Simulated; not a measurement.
**Relaxing an invented ZnCd₃Se₃S structure**

Theory: DFT PBE, scalar-relativistic, plane waves, PAW. Cutoff 420 eV, Gaussian smearing, Γ-centred meshes. Cell and atoms relax first on a coarse mesh, the cell is then made exact in the group found at 0.06 to 0.08 Å, and last on a converged mesh; the steps can't lower the symmetry of their start. No spin polarisation.

Recipe of this trial structure of ZnCd₃Se₃S: species swapped into a database cell of TaCu3Se3S (R3m, No. 160), with Zn on the Ta sites and Cd on the Cu sites. Lengths were set from tabulated atomic sizes, so they are only a guess.

```xyz
8
Lattice="4.2274 2.4407 3.5061 -4.2274 2.4407 3.5061 0.0000 -4.8814 3.5061" Properties=species:S:1:pos:R:3 pbc="T T T"
Zn    0.0000    0.0000   10.5135
Cd    2.0771    1.1992    1.7890
Cd   -2.0771    1.1992    1.7890
Cd    0.0000   -2.3984    1.7890
Se    0.0000    2.4140    6.1585
Se    2.0906   -1.2070    6.1585
Se   -2.0906   -1.2070    6.1585
S     0.0000    0.0000    2.4584
```

The zero of energy is the elements' standard structures at the same level; no fitted shifts are applied.

Problem. Which structure results?

Solution. The symmetry stays R3m (No. 160). The volume per atom grows by 15.4 %, from 27.1 to 31.3 Å³. The shortest distance goes from 2.46 Å (Zn–S) to 2.41 Å (Zn–S). Conventional cell: a = 8.830 Å, c = 11.131 Å. Around Zn lie 1 S at 2.41 Å, 3 Se at 2.57 Å and 6 Cd at 3.14–3.17 Å; around Cd lie 1 S at 2.58 Å, 3 Se at 2.70–2.71 Å and 2 Zn at 3.14–3.17 Å; Se is surrounded by 1 Zn at 2.57 Å and 3 Cd at 2.70–2.71 Å; S has 1 Zn at 2.41 Å and 3 Cd at 2.58 Å.

```cif
data_structure
_symmetry_space_group_name_H-M 'P 1'
_symmetry_Int_Tables_number 1
_cell_length_a 6.3052
_cell_length_b 6.3052
_cell_length_c 6.3052
_cell_angle_alpha 88.885
_cell_angle_beta 88.885
_cell_angle_gamma 88.885
_cell_volume 250.52
loop_
_atom_site_label
_atom_site_type_symbol
_atom_site_fract_x
_atom_site_fract_y
_atom_site_fract_z
_atom_site_occupancy
Zn1 Zn 0.99861 0.99861 0.99861 1
Cd1 Cd 0.50102 0.00383 0.00383 1
Cd2 Cd 0.00383 0.50102 0.00383 1
Cd3 Cd 0.00383 0.00383 0.50102 1
Se1 Se 0.76627 0.76627 0.24528 1
Se2 Se 0.76627 0.24528 0.76627 1
Se3 Se 0.24528 0.76627 0.76627 1
S1 S 0.21489 0.21489 0.21489 1
```

Problem. Give its energy and gap.

Solution. The energy over the elements is −0.540 eV/atom and the gap on the 6×6×6 mesh of the 8-atom cell is 1.00 eV.

The last run used Gaussian smearing of 0.02 eV. Kohn–Sham gaps at this level usually fall short of measured ones. The reference forms of S and Se are held partly by dispersion forces, which this level lacks. Symmetry constrained the relaxation, so the result can be a saddle point. Another cell of the same search, in R3m, lies 111 meV/atom lower, so this cell isn't the stable form at this level.

Run times: 3 of the runs behind this (PBE cell relaxation; inputs of 8 atoms) took 26 s to 4.1 min of wall time each, on one thread of Intel Xeon Platinum 8259CL (Skylake/Cascade Lake). Launch command: `dft run input.yaml --threads 1 --pin off --max-ram 2560MiB --backend cpu --events-out ev --progress --plain --runs-dir out`. The hosts were shared with other jobs. The program was a development build.
